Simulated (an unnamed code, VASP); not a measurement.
# SiGe in VASP and in the unnamed code

File INCAR:

```
SYSTEM = SiGe
ALGO = Fast
DIPOL = 0.5 0.5 0.267
EDIFF = 1E-6
ENCUT = 520
GGA = PE
IDIPOL = 3
ISIF = 2
ISMEAR = 0
IVDW = 12
LASPH = .TRUE.
LCHARG = .TRUE.
LDIPOL = .TRUE.
LELF = .TRUE.
LREAL = .FALSE.
LVACPOTAV = .TRUE.
LVHAR = .TRUE.
LWAVE = .FALSE.
NBANDS = 16
NELM = 100
PREC = Accurate
SIGMA = 0.1
```

The input KPOINTS:

```
k-points
0
G
  9 9 1
  0 0 0
```

The input POSCAR:

```
SiGe
1.0
    3.9206508983      0.0000000000      0.0000000000
   -1.9603254491      3.3953832773      0.0000000000
    0.0000000000      0.0000000000     16.0880098198
Si Ge
1 1
Direct
    0.3333333333      0.6666666667      0.2851819381
    0.6666666667      0.3333333333      0.2486323694
```

Input for the unnamed code:

```yaml
crystal:
  lattice:
    - [3.9206508983, 0.0, 0.0]
    - [-1.9603254491, 3.3953832773, 0.0]
    - [0.0, 0.0, 16.0880098198]
  atoms:
    - { symbol: Si, position: [0.3333333333, 0.6666666667, 0.2851819381] }
    - { symbol: Ge, position: [0.6666666667, 0.3333333333, 0.2486323694] }
basis:
  ecutwfc: 420
kpoints:
  mp_grid: { grid: [9, 9, 1] }
hamiltonian:
  xc: pbe
  pseudopotentials: { kind: paw, paw: { folder: soft_1 } }
  dispersion: d3bj
scf:
  occupations: { method: gaussian, width: 0.1 }
output:
  forces: true
  eigenvalues: true
efield:
  axis: 3
  dipole_correction: true
  ramp_width: 0.04
```

Alike in both runs: task single point; functional PBE; dispersion D3(BJ); k mesh 9 × 9 × 1; occupations gaussian, width 0.1 eV; no spin polarisation.

|  | VASP | unnamed code |
| --- | --- | --- |
| version | VASP 6.6.1 | unnamed code |
| potentials or method | VASP PAW PBE potentials, release 64 (Si, Ge_d) | scalar-relativistic, plane waves, PAW |
| plane-wave cutoff (eV) | 520 | 420 |
| valence electrons in the cell | 18 | 18 |

```csv
,VASP,unnamed code,unnamed code less VASP
gap on the k mesh at the Fermi level (eV),0.01,0.01,+0.001
least direct gap on the mesh (eV),0.01,0.01,+0.001
```
